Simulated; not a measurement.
**SrPb (010): surface energy and levels**

The task, for SrPb: cut the (010) surface, relax it and get its surface energy and levels.

Program: an electronic-structure code. Level of theory: DFT PBE, scalar-relativistic, plane waves, PAW. These are calculated values, not measurements.

3 further runs of the same task are left out: 1 that didn't finish, 2 set aside as unsound or not needed.

### Step 1. Starting point

The structure is orthorhombic, space group Cmcm (No. 63). Conventional cell: a = 5.127 Å, b = 12.417 Å, c = 4.699 Å, α = 90.00°, β = 90.00°, γ = 90.00°. Sr (site symmetry m2m) is surrounded by 7 Pb at 3.50 to 3.73 Å. Pb (site symmetry m2m) has 2 Pb at 3.16 Å and 5 Sr at 3.50 to 3.53 Å as nearest neighbours.

Structure file:

```
CELL_PARAMETERS angstrom
2.56354 -6.20857 0.00000
2.56354 6.20857 0.00000
0.00000 0.00000 4.69860
ATOMIC_POSITIONS crystal
Sr 0.86650 0.13350 0.25000
Sr 0.13350 0.86650 0.75000
Pb 0.58482 0.41518 0.25000
Pb 0.41518 0.58482 0.75000
```

It is the result of an earlier relaxation at this level (volume 37.39 Å³/atom; gap on the mesh: none (metal)).

### Step 2. Bulk reference on the slab's mesh

The input, input.yaml:

```yaml
crystal:
  lattice:
    - [4.6985956867, 0.0, 0.0]
    - [0.0, 5.1270761387, 0.0]
    - [0.0, 2.5635380693, 6.2085711932]
  atoms:
    - { symbol: Sr, position: [0.75, 0.8665010319, 0.2669979362] }
    - { symbol: Sr, position: [0.25, 0.1334989681, 0.7330020638] }
    - { symbol: Pb, position: [0.75, 0.5848163197, 0.8303673606] }
    - { symbol: Pb, position: [0.25, 0.4151836803, 0.1696326394] }
basis:
  ecutwfc: 420
kpoints:
  mp_grid: { grid: [8, 7, 6] }
hamiltonian:
  xc: pbe
scf:
  occupations: { method: gaussian, width: 0.1 }
output:
  forces: true
  stress: true
  eigenvalues: true
```

Started as:

```bash
dft run input.yaml --threads 2 --pin off --max-ram 5632MiB --backend cpu --events-out ev --progress --plain --runs-dir out
```

Standard output:

```text
[... 32 lines left out ...]
SCF 1 converged in 7 iterations: F = -30903.473907 eV  dr2 = 2.27e-8
SCF converged after 7 iterations
Free energy (F): -30903.473907 eV
Harris-Foulkes:  -30903.473907 eV  (|F-HF|=2.64e-9)
Internal energy: -30903.463561 eV  (E = F + TS)
E sigma→0 (E₀):  -30903.468734 eV
Entropy (-TS):   -0.010346 eV (-2.587 meV/atom)
Fermi energy:    8.204901 eV
--- Per-component energies (eV) ---
  E_band       = -347.153714
  E_kinetic    = 1070.482950
  E_local      = -3954.624557  (includes V_loc(G=0)·N_el)
  E_nonlocal   = 1102.397190
  E_hartree    = 1391.304009
  E_xc         = -785.812091
  E_vxc        = -586.554931  (∫ρ·V_xc dr)
  E_paw        = -26206.611604  (= ΣΔE_a)
  E_vpaw       = -761.467938  (= ΣTr[D̂ρ^β])
  E_aug_tail   = 0.000095  (compensation charges beyond the density's cutoff)
  E_ewald      = -3520.599553
  E_smearing   = -0.010346  (= −TS)
  E_closure    = 0.000000  (closes the sum)
  Σ components = -30903.473907   (vs F -30903.473907, Δ=0.00e0)
--- Forces (eV/Å), atoms counted from 1 ---
  atom   1  Sr     0.00000000     0.00052176    -0.01004590
  atom   2  Sr    -0.00000000    -0.00052176     0.01004590
  atom   3  Pb    -0.00000000     0.00081387     0.00759318
  atom   4  Pb     0.00000000    -0.00081387    -0.00759318
  max |Σ_I F_I| component: 8.67e-19 eV/Å
--- Stress (GPa, compression-positive) ---
        0.070845       0.000000      -0.000000
        0.000000       0.026500      -0.000539
       -0.000000      -0.000538      -0.098957
  P = ⅓ Tr σ = -0.0005 GPa (-0.005 kbar)
--- Band table (eV; the first three rows and the last of 110) ---
  k-point 0: bands = ["-27.9115", "-27.8978", "-10.0408", "-9.9413", "-9.9213", "-9.9140", "-9.8773", "-9.8420", "-8.7099", "-8.6012", "-8.4840", "-8.4758", "-8.4321", "-8.3638", "-8.3588", "-8.3285", "-8.2928", "-8.2523", "-1.6155", "1.0786", "6.1440", "7.0620", "7.4226", "8.4324", "8.8688", "9.0676", "10.0726", "10.3392", "10.9755"]
  k-point 1: bands = ["-27.9107", "-27.8985", "-10.0336", "-9.9456", "-9.9156", "-9.9097", "-9.8889", "-9.8467", "-8.7098", "-8.5969", "-8.4842", "-8.4768", "-8.4331", "-8.3636", "-8.3597", "-8.3297", "-8.2930", "-8.2518", "-1.5708", "1.0132", "6.2960", "7.0822", "7.4140", "8.2907", "9.0039", "9.0611", "9.6664", "10.1855", "11.1490"]
  k-point 2: bands = ["-27.9087", "-27.9006", "-10.0143", "-9.9510", "-9.9173", "-9.9073", "-9.8981", "-9.8591", "-8.7096", "-8.5872", "-8.4846", "-8.4793", "-8.4352", "-8.3632", "-8.3625", "-8.3323", "-8.2933", "-8.2509", "-1.4756", "0.8793", "6.7011", "7.1234", "7.3935", "7.8352", "8.8003", "9.4021", "9.6717", "10.0888", "10.8570"]
  k-point 109: bands = ["-27.9030", "-27.9030", "-9.9959", "-9.9959", "-9.9462", "-9.9462", "-9.8844", "-9.8844", "-8.5831", "-8.5831", "-8.4733", "-8.4733", "-8.4562", "-8.4562", "-8.3346", "-8.3346", "-8.2874", "-8.2874", "-0.0799", "-0.0799", "5.9065", "5.9065", "6.7691", "6.7691", "8.7399", "8.7399", "10.7101", "10.7101", "11.4118"]
```

It took 15 s on 2 threads of Arm Neoverse V2, shared host; peak memory 0.61 GiB.

Bulk reference and slab share their plane, in-plane mesh and smearing. Its energy with the smearing taken to zero: -7725.8672 eV/atom.

### Step 3. The (010) slab

Planes are indexed in the bulk's conventional cell (Cmcm (No. 63)), a = 5.127 Å, b = 12.417 Å, c = 4.699 Å, α = 90.00°, β = 90.00°, γ = 90.00°.

The slab is a (010) slab, 9.5 Å thick as cut, with 15 Å of vacuum; its outer planes are Sr (top) and Sr (bottom).

The slab as cut. Layers, bottom to top:

```csv
plane,atoms per cell,height over the lowest (Å)
1,Sr,0.00
2,Pb,0.60
3,Pb,2.71
4,Sr,3.32
5,Sr,6.21
6,Pb,6.81
7,Pb,8.92
8,Sr,9.52
```

### Step 4. Single point on the unrelaxed (010) slab

The cell repeats along c, and a dipole correction in the vacuum removes the field between the copies.

The input, input.yaml:

```yaml
crystal:
  lattice:
    - [4.6985956867, 0.0, 0.0]
    - [0.0, 5.1270761387, 0.0]
    - [0.0, 0.0, 24.5239225835]
  atoms:
    - { symbol: Sr, position: [0.25, 0.5, 0.3058238328] }
    - { symbol: Pb, position: [0.75, 0.0, 0.3304732083] }
    - { symbol: Pb, position: [0.25, 0.0, 0.4163629199] }
    - { symbol: Sr, position: [0.75, 0.5, 0.4410122954] }
    - { symbol: Sr, position: [0.25, 0.0, 0.5589877046] }
    - { symbol: Pb, position: [0.75, 0.5, 0.5836370801] }
    - { symbol: Pb, position: [0.25, 0.5, 0.6695267917] }
    - { symbol: Sr, position: [0.75, 0.0, 0.6941761672] }
basis:
  ecutwfc: 420
kpoints:
  mp_grid: { grid: [8, 7, 1] }
hamiltonian:
  xc: pbe
scf:
  occupations: { method: gaussian, width: 0.1 }
output:
  forces: true
  eigenvalues: true
  write_density: true
  write_potential: true
  elf: true
  volumetric_format: npy
efield:
  axis: 3
  dipole_correction: true
  ramp_width: 0.04
```

Started as:

```bash
dft run input.yaml --threads 2 --pin off --max-ram 5632MiB --backend cpu --events-out ev --progress --plain --runs-dir out
```

Standard output:

```text
Warning: RAYON_NUM_THREADS=2 ignored (pool sized by the plan → 2); use --threads N
Engine: dft, aarch64-unknown-linux-gnu
Pseudopotentials: kind: paw
Pseudopotential: Sr, paw, valence charge 10, recommended cutoff 420 eV (normal), Sr.paw
Pseudopotential: Pb, paw, valence charge 14, recommended cutoff 420 eV (normal), Pb.paw
Functional definition: PBE
  parameter kappa = 0.804
  parameter beta = 0.06672455060314922
  exchange = pbe_x(kappa = kappa, mu = beta*pi^2/3)
  correlation = pbe_c(beta = beta)
Crystal: 8 atoms, lattice volume = 590.783 Å³
Basis set: ecut = 420 eV, 11543 PW (Γ), exchange–correlation on 64×72×360 points (8 copies of the dense FFT grid, shifted against one another)
Bands: 58, of which v1, the nominal top of the filled ones, is band 48 counted from 1 (47 counted from 0)
Symmetry: 4 space group operations
k-points: 20 of 56
Non-local potential: Sr, projectors of the file, l = 0: 3, l = 1: 2, l = 2: 2
Non-local potential: Pb, projectors of the file, l = 0: 2, l = 1: 2, l = 2: 2, l = 3: 2
PAW form: soft (Blöchl's): semilocal exchange-correlation on the pseudo side does not see the compensation charge
PAW one-centre angular grid: Sr, 110 points (default); XC on 64 Gauss nodes
PAW one-centre angular grid: Pb, 590 points (default); XC on 64 Gauss nodes
Initial density: superposition of atomic densities (neutral atoms: chi_scale 0, normalization atom), corrected by the library's trained network
Initial wavefunctions: pseudopotential atomic-orbital guess
Functional: x = pbe(κ = 0.804, μ = 0.2195149727645171), c = pbe(β = 0.06672455060314922)
SCF iter   1: F=—  HF=-61805.981203 eV  |F-HF|=—  |Δ(HF+E_count)|=         —  Δρ=1.39e-3  dr2=1.45e-1  ethr=1.77e-3  p=0.000 e·Å  D=9.56e-14 V/Å  ΔV_dip=-0.00 eV  dr2_dipole=1.67e-7  V_vac-E_F(+/−)=2.34/2.34 eV  ⟨swp⟩=14.2  Hψ=7000  notcnv=0
efield: sawtooth ramp at fractional position 0.9800 (placed from the atoms, in the widest stretch of the axis that holds none; the zero of the levels goes with the place), width 0.0400; the density the first Hamiltonian is built on has a dipole p = 0.000 e·Å; the dipole correction subtracts the counter field D = 9.56e-14 V/Å, which shifts the + side's vacuum level by -0.00 eV against the − side's; the planar-averaged density in the ramp window peaks in size at 2.3e-5 e/Å³
preconditioner: auto → LDOS  [metal: Δε(μ)=0.052 eV  Ē_g=15.038 eV  σ=0.100 eV  W_gap=0.27  n_scr=90 (ndim 8)  ℏωp=14.3 eV  f_vac=0.459  D(μ)=2.97/eV (n_scr^D=6)  β→1.0]
SCF iter   2: F=—  HF=-61805.981728 eV  |F-HF|=—  |Δ(HF+E_count)|=   5.25e-4  Δρ=1.06e-3  dr2=5.06e-2  ethr=1.51e-4  p=-0.000 e·Å  D=-4.73e-6 V/Å  ΔV_dip=0.00 eV  dr2_dipole=6.14e-7  V_vac-E_F(+/−)=2.25/2.25 eV  ⟨swp⟩=3.0  Hψ=1857  notcnv=0  defer=56
SCF iter   3: F=—  HF=-61805.977108 eV  |F-HF|=—  |Δ(HF+E_count)|=   4.62e-3  Δρ=3.01e-4  dr2=4.35e-3  ethr=5.27e-5  p=0.000 e·Å  D=4.08e-6 V/Å  ΔV_dip=-0.00 eV  dr2_dipole=1.09e-9  V_vac-E_F(+/−)=2.26/2.26 eV  ⟨swp⟩=2.7  Hψ=1718  notcnv=0  defer=56
SCF iter   4: F=—  HF=-61805.976901 eV  |F-HF|=—  |Δ(HF+E_count)|=   2.07e-4  Δρ=9.13e-5  dr2=1.24e-4  ethr=4.53e-6  p=0.000 e·Å  D=1.93e-6 V/Å  ΔV_dip=-0.00 eV  dr2_dipole=7.94e-9  V_vac-E_F(+/−)=2.23/2.23 eV  ⟨swp⟩=2.8  Hψ=1739  notcnv=0  defer=56
SCF iter   5: F=—  HF=-61805.976891 eV  |F-HF|=—  |Δ(HF+E_count)|=   1.01e-5  Δρ=2.56e-5  dr2=8.83e-6  ethr=1.29e-7  p=0.000 e·Å  D=3.24e-7 V/Å  ΔV_dip=-0.00 eV  dr2_dipole=2.62e-11  V_vac-E_F(+/−)=2.23/2.23 eV  ⟨swp⟩=2.0  Hψ=1770  notcnv=0  defer=56
SCF iter   6: F=—  HF=-61805.977211 eV  |F-HF|=—  |Δ(HF+E_count)|=   3.20e-4  Δρ=8.53e-6  dr2=1.22e-6  ethr=9.19e-9  p=0.000 e·Å  D=2.45e-7 V/Å  ΔV_dip=-0.00 eV  dr2_dipole=1.12e-11  V_vac-E_F(+/−)=2.22/2.22 eV  ⟨swp⟩=2.0  Hψ=2022  notcnv=0  defer=46
SCF iter   7: F=—  HF=-61805.977211 eV  |F-HF|=—  |Δ(HF+E_count)|=   1.58e-7  Δρ=2.95e-6  dr2=1.58e-7  ethr=1.27e-9  p=0.000 e·Å  D=1.65e-7 V/Å  ΔV_dip=-0.00 eV  dr2_dipole=1.41e-12  V_vac-E_F(+/−)=2.22/2.22 eV  ⟨swp⟩=2.0  Hψ=1805  notcnv=0  defer=46
SCF iter   8: F=-61805.977211 eV  HF=-61805.977211 eV  |F-HF|=5.11e-9  |Δ(HF+E_count)|=   1.56e-8  Δρ=1.13e-6  dr2=2.09e-8  ethr=1.04e-10  p=0.000 e·Å  D=7.29e-8 V/Å  ΔV_dip=-0.00 eV  dr2_dipole=7.82e-12  V_vac-E_F(+/−)=2.22/2.22 eV  ⟨swp⟩=21.8  Hψ=11003  notcnv=0
SCF 1 converged in 8 iterations: F = -61805.977211 eV  dr2 = 2.09e-8
WARN: The output density's exchange-correlation potential varies sharply where the density is thin. Do not read a vacuum level from v_tot or v_xc, or from such a field of the output density. On a cell that repeats whose density bears no net charge and no dipole along the vacuum's axis use v_es (v_loc + v_h of the components); under efield.dipole_correction with no amplitude use v_es + v_field, which holds any external_charges[].barrier, or the levels of the report's work_function block, which leave it out; under a non-zero efield.amplitude the vacuum is tilted and has no level; on a cell that repeats and bears such a dipole with no correction it is tilted too, and efield.dipole_correction with no amplitude gives each side of its ramp a level where efield: is served; in a cell that repeats whose density bears a net charge (total_charge, or a fill off its count) it is curved and has none; of a slab under crystal.periodic whose density bears no net charge use v_es, which has a level on each side, short of where the two are joined; of another it falls or rises all the way out and has none; of a slab beside external_charges read slab_vacuum_level instead, which it has where they leave it neutral. The grid or the basis barely resolves most such structure, and the values can differ between equally converged runs; as a rule a tighter scf.convergence.dr2_threshold does not remove it. Where the density itself ripples (under the LDA too) a higher basis.ecutwfc lessens it. The files hold the spikes' plane waves up to the density's cutoff. Files: v_tot_of_output_density and the like, and their columns of v_z.tsv (output.write_potential); v_xc_of_output_density and the like, and their columns of v_comp_z.tsv (output.write_potential_components). Measured: with its Gaussian average of σ = 0.25 Å subtracted twice, the exchange-correlation potential is over 0.1 eV at 9353 of the grid points where the equally averaged density (valence and model cores) is under 1e-3 e/Å³, and 0.737 eV at the most among them, at an averaged density of 1.3e-6 e/Å³. The input density's (outcome.potential() and, of a run that writes arrays, v_tot and v_xc) is over 0.1 eV, so measured, at 7755 points of its own thin density, 0.935 eV at the most. See output.write_potential in the manual, Limitations
SCF converged after 8 iterations
Free energy (F): -61805.977211 eV
Harris-Foulkes:  -61805.977211 eV  (|F-HF|=5.11e-9)
Internal energy: -61805.961638 eV  (E = F + TS)
E sigma→0 (E₀):  -61805.969424 eV
Entropy (-TS):   -0.015573 eV (-1.947 meV/atom)
Fermi energy:    3.152745 eV
Dipole field:    D = -0.000002 V/Å  (p = -0.000007 e·Å, saw-weighted, corrected)
Work function:   Φ+ = 2.2214 eV   Φ− = 2.2214 eV
Levels:          The Fermi level and band energies are counted from a zero that moves with the ramp; work functions are not
--- Per-component energies (eV) ---
  E_band       = -1189.568800
  E_kinetic    = 2137.832716
  E_local      = -45785.015628  (includes V_loc(G=0)·N_el)
  E_nonlocal   = 2204.689353
  E_hartree    = 21472.864395
  E_xc         = -1570.066680
  E_vxc        = -1170.927912  (∫ρ·V_xc dr)
  E_paw        = -52412.602517  (= ΣΔE_a)
  E_vpaw       = -1521.864391  (= ΣTr[D̂ρ^β])
  E_aug_tail   = 0.000189  (compensation charges beyond the density's cutoff)
  E_efield     = 0.000000  (sawtooth field / dipole correction)
  E_vefield    = 0.000000  (∫n·V_field dr)
  E_ewald      = 12146.336533
  E_smearing   = -0.015573  (= −TS)
  E_closure    = -0.000000  (closes the sum)
  Σ components = -61805.977211   (vs F -61805.977211, Δ=0.00e0)
--- Forces (eV/Å), atoms counted from 1 ---
  atom   1  Sr     0.00000000     0.00000000     0.23807002
  atom   2  Pb     0.00000000     0.00000000    -0.18688526
  atom   3  Pb     0.00000000     0.00000000    -0.01872560
  atom   4  Sr     0.00000000     0.00000000    -0.03373508
  atom   5  Sr     0.00000000     0.00000000     0.03373511
  atom   6  Pb     0.00000000     0.00000000     0.01872634
  atom   7  Pb     0.00000000     0.00000000     0.18688602
  atom   8  Sr     0.00000000     0.00000000    -0.23807064
  max |Σ_I F_I| component: 9.06e-7 eV/Å
--- Band table (eV; the first three rows and the last of 20) ---
  k-point 0: bands = ["-33.5380", "-33.5380", "-32.9846", "-32.9802", "-15.6371", "-15.6369", "-15.5109", "-15.5108", "-15.4563", "-15.4562", "-15.0618", "-15.0254", "-15.0102", "-14.9908", "-14.9694", "-14.9421", "-13.7816", "-13.7815", "-13.6660", "-13.6559", "-13.5599", "-13.5595", "-13.5540", "-13.5514", "-13.5076", "-13.5056", "-13.4381", "-13.4378", "-13.4284", "-13.4258", "-13.4047", "-13.4022", "-13.3650", "-13.3647", "-13.3230", "-13.3221", "-6.6421", "-6.5445", "-4.1500", "-4.0163", "1.3392", "1.8908", "1.9779", "2.0186", "2.3094", "2.3316", "2.4840", "2.8407", "3.5198", "3.5669", "3.9806", "4.0199", "4.3878", "4.6344", "4.6531", "4.9762", "5.0582", "5.3927"]
  k-point 1: bands = ["-33.5379", "-33.5379", "-32.9843", "-32.9803", "-15.6368", "-15.6366", "-15.5165", "-15.5165", "-15.4587", "-15.4587", "-15.0598", "-15.0365", "-15.0060", "-14.9983", "-14.9717", "-14.9472", "-13.7817", "-13.7815", "-13.6625", "-13.6532", "-13.5537", "-13.5534", "-13.5530", "-13.5507", "-13.5063", "-13.5045", "-13.4338", "-13.4336", "-13.4275", "-13.4251", "-13.4066", "-13.4042", "-13.3635", "-13.3632", "-13.3235", "-13.3226", "-6.5875", "-6.4993", "-4.0922", "-3.9691", "0.9607", "1.2996", "1.8583", "1.9053", "2.2241", "2.2476", "2.5772", "3.0457", "3.2282", "3.4080", "4.0070", "4.0505", "4.3155", "4.5954", "4.8720", "5.1770", "5.2690", "5.4003"]
  k-point 2: bands = ["-33.5378", "-33.5378", "-32.9835", "-32.9808", "-15.6361", "-15.6359", "-15.5291", "-15.5291", "-15.4643", "-15.4643", "-15.0563", "-15.0525", "-15.0131", "-15.0060", "-14.9758", "-14.9591", "-13.7818", "-13.7816", "-13.6543", "-13.6475", "-13.5505", "-13.5491", "-13.5399", "-13.5397", "-13.5033", "-13.5021", "-13.4255", "-13.4241", "-13.4241", "-13.4238", "-13.4107", "-13.4088", "-13.3600", "-13.3598", "-13.3246", "-13.3239", "-6.4569", "-6.3954", "-3.9502", "-3.8602", "0.2901", "0.4473", "1.7502", "1.7573", "2.0512", "2.0712", "2.3455", "2.3730", "3.1117", "3.4949", "4.4599", "4.5093", "4.5101", "4.6161", "4.7236", "5.1408", "5.3565", "5.3672"]
  k-point 19: bands = ["-33.5364", "-33.5364", "-32.9808", "-32.9808", "-15.6308", "-15.6308", "-15.5241", "-15.5241", "-15.5004", "-15.5004", "-15.0381", "-15.0381", "-15.0297", "-15.0297", "-14.9854", "-14.9854", "-13.6575", "-13.6575", "-13.6543", "-13.6543", "-13.5488", "-13.5488", "-13.5448", "-13.5448", "-13.5320", "-13.5320", "-13.5178", "-13.5178", "-13.4103", "-13.4103", "-13.4049", "-13.4049", "-13.3640", "-13.3640", "-13.3557", "-13.3557", "-5.1751", "-5.1751", "-5.1128", "-5.1128", "0.8921", "0.8921", "1.1464", "1.1464", "1.6021", "1.6021", "1.6745", "1.6745", "3.5921", "3.5921", "4.0514", "4.0514", "4.5018", "4.5019", "5.2883", "5.2883", "5.7490", "5.7490"]
```

Wall time 48 s (2 threads of Arm Neoverse V2, shared host); peak memory 0.99 GiB.

From the log: work function 2.22 eV.

Density in a lattice plane of the grid's cell (edges 4.70 and 24.52 Å, at 0.000 of the third edge), which holds Pb and Sr.

Ten even steps from ' ' (0.00 e/Å³) to '@' (3.73 e/Å³):
```
            
            
            
            
            
        ####
            
  ....      
  ####      
            
  ::::      
  @@@@      
        %%%%
        ----
            
            
            
            
            
            
```
Columns run along the first of these edges and rows up along the second, over one cell in 6 and 20 even steps from the bottom left corner. Atoms in the plane (fractional): Pb at (0.75, 0.33), Pb at (0.25, 0.42), Sr at (0.25, 0.56), Sr at (0.75, 0.69).

ELF in the same plane.

Ten even steps from '0' (0.00) to '9' (0.68):
```
000000
000000
000000
000000
011033
522599
033066
088033
599522
111111
666622
422444
444433
622655
422466
111111
000000
000000
000000
000000
```
Columns run along the first of these edges and rows up along the second, over one cell in 6 and 20 even steps from the bottom left corner. Atoms in the plane (fractional): Pb at (0.75, 0.33), Pb at (0.25, 0.42), Sr at (0.25, 0.56), Sr at (0.75, 0.69).

Both are smooth fields of the valence electrons: close to the nuclei they are not physical.

The highest ELF values outside the cores: 0.62 outside the outer layer, 1.8 Å from Pb.

[end of part 1 of 2]
